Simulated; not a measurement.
Computed with an electronic-structure code, DFT PBE, scalar-relativistic, plane waves, PAW. All cells share a 420 eV cutoff and Γ-centred k meshes spaced at most about 0.3 Å⁻¹ (about 0.25 or finer for metals, 2π included). No spin polarisation.

All energies are static (0 K, no zero-point motion).

Two forms of TaMo₂C₃ were relaxed alike.

1.

Space group P-3m1 (No. 164). a = 3.106 Å, b = 3.106 Å, c = 7.676 Å, α = 90.00°, β = 90.00°, γ = 120.00°
```
atom  site  symmetry       x       y       z
  Ta    1a      -3m.  0.0000  0.0000  0.0000
  Mo    2d       3m.  0.3333  0.6667  0.6701
   C    1b      -3m.  0.0000  0.0000  0.5000
   C    2d       3m.  0.3333  0.6667  0.1681
```

2.

Space group P6_3/mmc (No. 194). a = 3.040 Å, b = 3.040 Å, c = 15.971 Å, α = 90.00°, β = 90.00°, γ = 120.00°
| atom | site | symmetry | x | y | z |
| --- | --- | --- | --- | --- | --- |
| Ta | 2a | -3m. | 0.0000 | 0.0000 | 0.0000 |
| Mo | 4f | 3m. | 0.3333 | 0.6667 | 0.6627 |
| C | 4f | 3m. | 0.6667 | 0.3333 | 0.9168 |
| C | 2c | -6m2 | 0.6667 | 0.3333 | 0.7500 |

Question: Which is lower in energy, and by how much?

Answer: Cell 2 is lower, by 153 meV/atom. Cell 1 has Ta and Mo ordered on rock salt sites, space group P-3m1 (No. 164), 10.7 Å³/atom and no gap on its mesh; cell 2 has space group P6_3/mmc (No. 194), 10.7 Å³/atom and no gap. Counting C atoms around Mo and Ta (those within 1.25 times the shortest such distance or 1.15 times the sum of covalent radii), cell 1 and cell 2 both have Ta 6, Mo 6. Origin: cell 1, reached from a Materials Project cell; cell 2, invented.

These runs have no spin–orbit coupling, which can matter for Ta. Cells relaxed within their symmetry can be saddle points.
